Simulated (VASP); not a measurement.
**CsCl in VASP: one cell, several levels of theory**

CsCl (rocksalt), under -0.5 % biaxial strain in the (111) plane, free along [111] is computed at one geometry. Runs: PBE, r2SCAN. The results are then set beside those of the unnamed code for the same cell. This is a trial cell built on a prototype, not taken from a measured structure, and it needn't be the compound's ground state.

The runs shown are made with VASP 6.6.1. PAW datasets, plane waves. (Calculated; spin-unpolarised; the phase may be known or hypothetical.)

## 1. The cell

The cell comes from an earlier relaxation with r2SCAN in another program, then strained, with the atoms relaxed again.

It is trigonal, R-3m (No. 166); a = 4.928 Å, c = 12.219 Å in the conventional setting, 42.84 Å³ an atom. Near Cs stand 6 Cl at 3.50 Å; near Cl stand 6 Cs at 3.50 Å.

The structure in full:

```cif
data_structure
_symmetry_space_group_name_H-M 'R-3m:H'
_symmetry_Int_Tables_number 166
_cell_length_a 4.9282
_cell_length_b 4.9282
_cell_length_c 12.2193
_cell_angle_alpha 90.000
_cell_angle_beta 90.000
_cell_angle_gamma 120.000
_cell_volume 257.01
loop_
_atom_site_label
_atom_site_type_symbol
_atom_site_symmetry_multiplicity
_atom_site_Wyckoff_symbol
_atom_site_fract_x
_atom_site_fract_y
_atom_site_fract_z
_atom_site_occupancy
Cs1 Cs 3 a 0.00000 0.00000 0.00000 1
Cl1 Cl 3 b 0.66667 0.33333 0.83333 1
```

## 2. PBE

Contents of INCAR:

```
ENCUT = 520.000000
SIGMA = 0.020000
EDIFF = 1.00e-07
GGA = PE
PREC = Accurate
IBRION = -1
ISIF = 2
ISMEAR = -1
NBANDS = 15
NELM = 120
NSW = 0
LASPH = .TRUE.
LCHARG = .FALSE.
LWAVE = .FALSE.
LREAL = .FALSE.
```

Contents of KPOINTS:

```
KPOINTS created by Atomic Simulation Environment
0
Gamma
6 6 6
0 0 0
```

Contents of KPOINTS_OPT:

```
special points
7
Reciprocal
0.0000000000 0.0000000000 0.0000000000 1
0.5000000000 0.0000000000 0.5000000000 1
0.6250000000 0.2500000000 0.6250000000 1
0.3750000000 0.3750000000 0.7500000000 1
0.5000000000 0.5000000000 0.5000000000 1
0.5000000000 0.2500000000 0.7500000000 1
0.0000000000 0.5000000000 0.5000000000 1
```

Contents of POSCAR:

```
Cs Cl
 1.0000000000000000
     0.0284157398000000    3.5131940610000001    3.5131940610000001
     3.5131940610000001    0.0284157398000000    3.5131940610000001
     3.5131940610000001    3.5131940610000001    0.0284157398000000
 Cs  Cl
   1   1
Cartesian
  0.0000000000000000  0.0000000000000000  0.0000000000000000
  3.5274019309000018  3.5274019309000018  3.5274019309000018
```

The run uses the recommended PBE PAW datasets (16 valence electrons a neutral cell).

On the command line:

```
$ mpirun -np 1 vasp_std
```

## 3. Single point with r2SCAN

Contents of INCAR:

```
ENCUT = 520.000000
SIGMA = 0.010000
EDIFF = 1.00e-07
ALGO = Normal
METAGGA = R2SCAN
PREC = Accurate
IBRION = -1
ISIF = 2
ISMEAR = 0
NBANDS = 15
NELM = 120
NSW = 0
LASPH = .TRUE.
LCHARG = .FALSE.
LWAVE = .FALSE.
LREAL = .FALSE.
```

KPOINTS is that of step 2.

KPOINTS_OPT is that of step 2.

POSCAR is that of step 2.

Q: Predict the outcome of this session. Wanted: for each run, gap; pressure; the unnamed code: gap; the unnamed code: pressure.

**Answer**, as computed:

| level | gap (eV) | pressure (GPa) | unnamed code: gap (eV) | unnamed code: pressure (GPa) |
| --- | --- | --- | --- | --- |
| PBE | 4.92 | 0.46 | 4.93 | 0.45 |
| r2SCAN | 5.48 | 0.06 | 5.49 | 0.05 |

What this shows: The gap runs from 4.92 eV (PBE) to 5.48 eV (r2SCAN). Spin-orbit coupling is left out, though the cell holds Cs (Z = 55). The two programs agree on the gap within 0.02 eV, far less than the spread between functionals. Datasets and cutoffs are each program's own.

Wall times with 2 atoms in the input: PBE single point, 90 s; r2SCAN single point, 5 min. They ran on one MPI rank of Intel Xeon Platinum 8488C. Each time covers all that its run computed. The hosts were shared with other jobs, which can slow a run.
